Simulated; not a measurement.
Level of theory: DFT PBE, scalar-relativistic, plane waves, PAW. Settings: cutoff 420 eV, Γ-centred meshes spaced at most about 0.3 Å⁻¹, and about 0.25 Å⁻¹ or finer for metals (2π included), Gaussian smearing. Cells run with spin keep no moment; the others have no spin polarisation.

All energies are static (0 K, no zero-point motion).

Task: Which of these relaxed structures of ScTi₃N₃ is the lowest in energy?
A.

```xyz
7
Lattice="3.0534 0.0000 0.0000 0.0000 3.0534 0.0000 0.0000 0.0000 8.5554" Properties=species:S:1:pos:R:3 pbc="T T T"
Sc    0.0000    0.0000    0.0000
Ti    1.5267    1.5267    6.4716
Ti    0.0000    0.0000    4.2777
Ti    1.5267    1.5267    2.0837
N     0.0000    0.0000    6.3145
N     1.5267    1.5267    0.0000
N     0.0000    0.0000    2.2409
```

B.

```xyz
7
Lattice="3.0129 0.0000 0.0000 0.0000 3.0129 0.0000 0.0000 0.0000 8.7881" Properties=species:S:1:pos:R:3 pbc="T T T"
Sc    0.0000    0.0000    4.3940
Ti    0.0000    0.0000    0.0000
Ti    1.5064    1.5064    2.0094
Ti    1.5064    1.5064    6.7787
N     1.5064    1.5064    0.0000
N     0.0000    0.0000    2.1955
N     0.0000    0.0000    6.5925
```

Result: A. The other, B, lies 22 meV/atom higher. Forms: A P4/mmm; B P4/mmm. Counting N atoms around Sc and Ti (those within 1.25 times the shortest such distance or 1.15 times the sum of covalent radii, 1.27 where that leaves under three; a slash parts the counts of unlike sites): A has Sc 6, Ti 2/5; B has Sc 2, Ti 5/6. Both come from invented guesses.

The k mesh leaves some 4 meV/atom of noise in the energy of each metallic cell. Cells relaxed within their symmetry can be saddle points. Some types were kept out of the candidates beforehand, so the set may lack a known form.
